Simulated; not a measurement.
This is a relaxation of cell and atoms with a plane-wave code on AlBSb2 as one 8-atom ordering (R3m) on the zincblende lattice; the level of theory is PBE. The starting cell was estimated from covalent radii.

```yaml
crystal:
  lattice:
    - [1.9553051872, 1.1288959762, 12.772]
    - [-1.9553051872, 1.1288959762, 12.772]
    - [0.0, -2.2577919523, 12.772]
  atoms:
    - { symbol: B, position: [1.0, 0.0, 0.0] }
    - { symbol: B, position: [0.25, 0.25, 0.25] }
    - { symbol: Al, position: [0.5, 0.5, 0.5] }
    - { symbol: Al, position: [0.75, 0.75, 0.75] }
    - { symbol: Sb, position: [0.3125, 0.3125, 0.3125] }
    - { symbol: Sb, position: [0.5625, 0.5625, 0.5625] }
    - { symbol: Sb, position: [0.8125, 0.8125, 0.8125] }
    - { symbol: Sb, position: [0.0625, 0.0625, 0.0625] }
kpoints:
  mp_grid: { grid: [8, 8, 8] }
hamiltonian:
  xc: pbe
scf:
  occupations: { method: fermi_dirac, width: 0.02 }
relax:
  f_tol: 0.005
  cell: {}
```

The trajectory has 9 recorded frames, each with positions in Å and forces in eV/Å. The last, and any step after a large change of cell, is solved on a basis re-selected at its cell; pressure is positive in compression.

Step 1: energy 0.0 meV/atom from step 1, largest force component 3.595 eV/Å, pressure +14.00 GPa
```xyz
8
Lattice="1.9553 1.1289 12.7720 -1.9553 1.1289 12.7720 0.0000 -2.2578 12.7720" Properties=species:S:1:pos:R:3:forces:R:3 pbc="T T T"
B     1.9553    1.1289   12.7720    0.0000    0.0000   -0.2258
B     0.0000    0.0000    9.5790    0.0000    0.0000    0.3065
Al    0.0000    0.0000   19.1580    0.0000    0.0000   -0.0614
Al    0.0000    0.0000   28.7370    0.0000    0.0000   -0.3430
Sb    0.0000    0.0000   11.9738    0.0000    0.0000   -0.0369
Sb    0.0000    0.0000   21.5527    0.0000    0.0000    3.5947
Sb    0.0000    0.0000   31.1317    0.0000    0.0000    0.1058
Sb    0.0000    0.0000    2.3948    0.0000    0.0000   -3.3399
```

Step 2: energy -208.6 meV/atom from step 1, largest force component 1.279 eV/Å, pressure +4.76 GPa
```xyz
8
Lattice="2.0078 1.1592 13.0588 -2.0078 1.1592 13.0588 0.0000 -2.3185 13.0588" Properties=species:S:1:pos:R:3:forces:R:3 pbc="T T T"
B     2.0078    1.1592   12.9957    0.0000    0.0000   -0.2751
B     0.0000    0.0000    9.8411    0.0000    0.0000    0.9236
Al    0.0000    0.0000   19.6589    0.0000    0.0000    0.6525
Al    0.0000    0.0000   29.3209    0.0000    0.0000   -0.2517
Sb    0.0000    0.0000   12.2445    0.0000    0.0000   -0.3029
Sb    0.0000    0.0000   22.2358    0.0000    0.0000    0.7121
Sb    0.0000    0.0000   31.8309    0.0000    0.0000   -0.1798
Sb    0.0000    0.0000    2.2544    0.0000    0.0000   -1.2786
```

Step 3: energy -261.1 meV/atom from step 1, largest force component 0.279 eV/Å, pressure +1.56 GPa
```xyz
8
Lattice="1.9856 1.1464 13.6974 -1.9856 1.1464 13.6974 0.0000 -2.2928 13.6974" Properties=species:S:1:pos:R:3:forces:R:3 pbc="T T T"
B     1.9856    1.1464   13.5387    0.0000    0.0000   -0.0364
B     0.0000    0.0000   10.4820    0.0000    0.0000    0.1998
Al    0.0000    0.0000   20.7640    0.0000    0.0000    0.1173
Al    0.0000    0.0000   30.7027    0.0000    0.0000   -0.1722
Sb    0.0000    0.0000   12.8093    0.0000    0.0000   -0.0197
Sb    0.0000    0.0000   23.4581    0.0000    0.0000    0.1259
Sb    0.0000    0.0000   33.3261    0.0000    0.0000    0.0640
Sb    0.0000    0.0000    2.1663    0.0000    0.0000   -0.2786
```

Step 4: energy -270.6 meV/atom from step 1, largest force component 0.166 eV/Å, pressure +0.34 GPa
```xyz
8
Lattice="2.0225 1.1677 13.4939 -2.0225 1.1677 13.4939 0.0000 -2.3354 13.4939" Properties=species:S:1:pos:R:3:forces:R:3 pbc="T T T"
B     2.0225    1.1677   13.3070    0.0000    0.0000    0.1272
B     0.0000    0.0000   10.3574    0.0000    0.0000   -0.0122
Al    0.0000    0.0000   20.4519    0.0000    0.0000    0.0246
Al    0.0000    0.0000   30.1939    0.0000    0.0000    0.0218
Sb    0.0000    0.0000   12.6437    0.0000    0.0000   -0.1662
Sb    0.0000    0.0000   23.1459    0.0000    0.0000    0.0095
Sb    0.0000    0.0000   32.8441    0.0000    0.0000    0.0303
Sb    0.0000    0.0000    2.1155    0.0000    0.0000   -0.0352
```

Step 5: energy -271.0 meV/atom from step 1, largest force component 0.017 eV/Å, pressure -0.02 GPa
```xyz
8
Lattice="2.0243 1.1687 13.5418 -2.0243 1.1687 13.5418 0.0000 -2.3375 13.5418" Properties=species:S:1:pos:R:3:forces:R:3 pbc="T T T"
B     2.0243    1.1687   13.3604    0.0000    0.0000    0.0106
B     0.0000    0.0000   10.3876    0.0000    0.0000   -0.0028
Al    0.0000    0.0000   20.5311    0.0000    0.0000   -0.0065
Al    0.0000    0.0000   30.3061    0.0000    0.0000   -0.0029
Sb    0.0000    0.0000   12.6742    0.0000    0.0000   -0.0102
Sb    0.0000    0.0000   23.2273    0.0000    0.0000   -0.0040
Sb    0.0000    0.0000   32.9677    0.0000    0.0000   -0.0013
Sb    0.0000    0.0000    2.1198    0.0000    0.0000    0.0171
```

Step 6: energy -271.0 meV/atom from step 1, largest force component 0.001 eV/Å, pressure 0.00 GPa
```xyz
8
Lattice="2.0245 1.1689 13.5361 -2.0245 1.1689 13.5361 0.0000 -2.3377 13.5361" Properties=species:S:1:pos:R:3:forces:R:3 pbc="T T T"
B     2.0245    1.1689   13.3567    0.0000    0.0000    0.0009
B     0.0000    0.0000   10.3819    0.0000    0.0000   -0.0001
Al    0.0000    0.0000   20.5208    0.0000    0.0000   -0.0002
Al    0.0000    0.0000   30.2939    0.0000    0.0000    0.0000
Sb    0.0000    0.0000   12.6687    0.0000    0.0000   -0.0005
Sb    0.0000    0.0000   23.2162    0.0000    0.0000    0.0000
Sb    0.0000    0.0000   32.9537    0.0000    0.0000    0.0006
Sb    0.0000    0.0000    2.1217    0.0000    0.0000   -0.0008
```

Step 7: energy -272.5 meV/atom from step 1, largest force component 0.002 eV/Å, pressure +0.05 GPa
```xyz
8
Lattice="2.0245 1.1689 13.5361 -2.0245 1.1689 13.5361 0.0000 -2.3377 13.5361" Properties=species:S:1:pos:R:3:forces:R:3 pbc="T T T"
B     2.0245    1.1689   13.3567    0.0000    0.0000    0.0016
B     0.0000    0.0000   10.3819    0.0000    0.0000    0.0005
Al    0.0000    0.0000   20.5208    0.0000    0.0000   -0.0006
Al    0.0000    0.0000   30.2939    0.0000    0.0000   -0.0006
Sb    0.0000    0.0000   12.6687    0.0000    0.0000   -0.0012
Sb    0.0000    0.0000   23.2162    0.0000    0.0000    0.0006
Sb    0.0000    0.0000   32.9537    0.0000    0.0000    0.0010
Sb    0.0000    0.0000    2.1217    0.0000    0.0000   -0.0013
```

Step 8: energy -272.4 meV/atom from step 1, largest force component 0.001 eV/Å, pressure 0.00 GPa
```xyz
8
Lattice="2.0250 1.1691 13.5402 -2.0250 1.1691 13.5402 0.0000 -2.3382 13.5402" Properties=species:S:1:pos:R:3:forces:R:3 pbc="T T T"
B     2.0250    1.1691   13.3610    0.0000    0.0000   -0.0006
B     0.0000    0.0000   10.3853    0.0000    0.0000   -0.0001
Al    0.0000    0.0000   20.5268    0.0000    0.0000    0.0001
Al    0.0000    0.0000   30.3028    0.0000    0.0000   -0.0005
Sb    0.0000    0.0000   12.6724    0.0000    0.0000    0.0002
Sb    0.0000    0.0000   23.2233    0.0000    0.0000   -0.0006
Sb    0.0000    0.0000   32.9637    0.0000    0.0000    0.0002
Sb    0.0000    0.0000    2.1221    0.0000    0.0000    0.0012
```

Step 9: energy -272.5 meV/atom from step 1, largest force component 0.001 eV/Å, pressure 0.00 GPa
```xyz
8
Lattice="2.0250 1.1691 13.5402 -2.0250 1.1691 13.5402 0.0000 -2.3382 13.5402" Properties=species:S:1:pos:R:3:forces:R:3 pbc="T T T"
B     2.0250    1.1691   13.3610    0.0000    0.0000   -0.0006
B     0.0000    0.0000   10.3853    0.0000    0.0000   -0.0001
Al    0.0000    0.0000   20.5268    0.0000    0.0000    0.0001
Al    0.0000    0.0000   30.3028    0.0000    0.0000   -0.0004
Sb    0.0000    0.0000   12.6724    0.0000    0.0000    0.0002
Sb    0.0000    0.0000   23.2233    0.0000    0.0000   -0.0006
Sb    0.0000    0.0000   32.9637    0.0000    0.0000    0.0002
Sb    0.0000    0.0000    2.1221    0.0000    0.0000    0.0012
```

In 7 steps the volume changed by +13.7 %; between the first SCF and the last, each on a basis chosen for its cell, the energy fell by 272 meV an atom. Final cell: the symmetry is R3m (No. 160, trigonal); conventional cell a = 4.050 Å, c = 40.621 Å, 24.04 Å³ an atom. B is surrounded by 4 Sb at 2.30–2.44 Å; B is surrounded by 4 Sb at 2.29–2.44 Å; Al is surrounded by 4 Sb at 2.59–2.70 Å; Al is surrounded by 4 Sb at 2.58–2.66 Å; Sb is surrounded by 4 B at 2.29–2.44 Å; Sb is surrounded by 3 B at 2.44 Å and 1 Al at 2.70 Å; Sb is surrounded by 4 Al at 2.59–2.66 Å; Sb is surrounded by 1 B at 2.30 Å and 3 Al at 2.58 Å.

Command: `dft run input.yaml --threads 4 --pin off --max-ram 6451MiB --backend cpu --events-out ev --progress --plain --runs-dir out`. It took 84 s on 4 threads of Arm Neoverse V2 (shared host), load about 0.8 per core; peak host memory 0.76 GiB.

The calculation is spin-unpolarised, and the structure need not be a phase that has been made.
